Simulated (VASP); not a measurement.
Set up this calculation in VASP 6.6.1, as the native input.

```
Task                   : relaxation of cell and atoms
Functional             : PBE
Dispersion             : D3(BJ)
Potentials or basis    : VASP PAW PBE potentials, release 64 (W_sv, S, Se)
Cutoff                 : 600 eV
k mesh                 : 12 × 12 × 1
Occupations            : gaussian, width 0.03 eV
Spin                   : no spin polarisation
Further INCAR settings : ALGO = Normal; EDIFF = 1e-07; IBRION = 2; EDIFFG = -0.005; NSW = 90; ISIF = 3
```

The structure of WSeS lies in POSCAR:

```
WSeS                                    
1.0
    3.2228392444      0.0000000000      0.0000000000
   -1.6114196222      2.7910606601      0.0000000000
    0.0000000000      0.0000000000     21.3211447300
  W               S               Se            
     1     1     1
Direct
     0.0000000000000000    1.0000000000000000    0.5027952916379210
     0.3333333300000021    0.6666666699999979    0.5751123372098234
     0.3333333300000021    0.6666666699999979    0.4220923711522556
```

The cell was built by a generator and needn't be a form met in nature.

The input as run:

INCAR

```
SYSTEM = WSeS
PREC = Accurate ; ENCUT = 600
EDIFF = 1E-7 ; ISMEAR = 0
SIGMA = 0.03 ; LREAL = .False.
LASPH = .True. ; NELM = 80
ALGO = Normal ; ISIF = 3
LWAVE = .False. ; LCHARG = .False.
GGA = PE ; IVDW = 12
IBRION = 2 ; NSW = 90
EDIFFG = -0.005 ; LATTICE_CONSTRAINTS = .TRUE. .TRUE. .FALSE.
```

KPOINTS

```
regular mesh
0
Gamma
  12 12 1
  0 0 0
```

Potentials or basis: VASP PAW PBE potentials, release 64 (W_sv, S, Se).

Command:

```sh
$ cat potpaw_PBE.64/W_sv/POTCAR potpaw_PBE.64/S/POTCAR potpaw_PBE.64/Se/POTCAR > POTCAR
$ mpirun -np 1 vasp_std > vasp.out
```

It gave:

* Band gap on the k mesh: 1.79 eV, indirect (least direct gap 1.81 eV)
* Dispersion energy per atom: -0.324 eV

Caveat: the relaxation stopped at its first step, so nothing moved; spin-orbit coupling is left out, which moves the levels of the heavy elements.

Run time: 70 s on 1 thread of Intel(R) Xeon(R) 6975P-C (Granite Rapids), with other jobs on the host, peak memory 0.42 GiB.
